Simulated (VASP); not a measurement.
**CoP: single point with PBE**

CoP:

```xyz
2
Lattice="0.0000 2.3108 2.3108 2.3108 0.0000 2.3108 2.3108 2.3108 0.0000" Properties=species:S:1:pos:R:3 pbc="T T T"
Co    0.0000    0.0000    0.0000
P     2.3108    2.3108    2.3108
```

The cell comes from a database or a generator and needn't be the stable form of this composition.

The cell isn't the ideal one: cell and atoms relaxed from a first guess.

```yaml
Program: VASP 6.6.1
Task: single point
Functional: PBE
Potentials_or_basis: VASP PAW PBE potentials, release 64 (Co, P)
Cutoff: 520 eV
k_mesh: 14 × 14 × 14
Occupations: fermi-dirac, width 0.05 eV
Spin: collinear spin, typed start
Starting_moments: "[2.0, 0.0] μB"
```

```
Pressure                                              : -0.1 GPa
Band gap on the k mesh                                : none (metal or under the smearing width)
Net moment                                            : 0.00 μB per cell
Valence electrons inside the program's atomic spheres : Co 8.45; P 2.45
```

Levels at points of the mesh, in eV from the Fermi level:
Spin up:
| k point | band 5 | band 6 | band 7 | band 8 | band 9 | band 10 |
| --- | --- | --- | --- | --- | --- | --- |
| (0.00, 0.00, 0.00) | -1.98 | -1.98 | 1.55 | 1.55 | 1.55 | 9.74 |
| (0.50, 0.00, 0.00) | -0.99 | -0.99 | -0.42 | 4.50 | 4.50 | 5.46 |
| (0.50, 0.50, 0.00) | -1.78 | -1.52 | -0.74 | -0.74 | 0.04 | 3.49 |
Spin down:
```
           k point  band 4  band 5  band 6  band 7  band 8  band 9  band 10  band 11
(0.00, 0.00, 0.00)   -2.01   -1.98   -1.98    1.55    1.55    1.55     9.74    10.55
(0.50, 0.00, 0.00)   -3.76   -0.99   -0.99   -0.42    4.50    4.50     5.46     6.67
(0.50, 0.50, 0.00)   -1.78   -1.78   -1.52   -0.74   -0.74    0.04     3.49     6.99
```

It took 39 s on 1 thread of Intel(R) Xeon(R) Platinum 8488C (Sapphire Rapids), on a shared host, peak memory 0.2 GiB.

Caveat: the starting moments collapsed, and a magnetic state may lie lower.
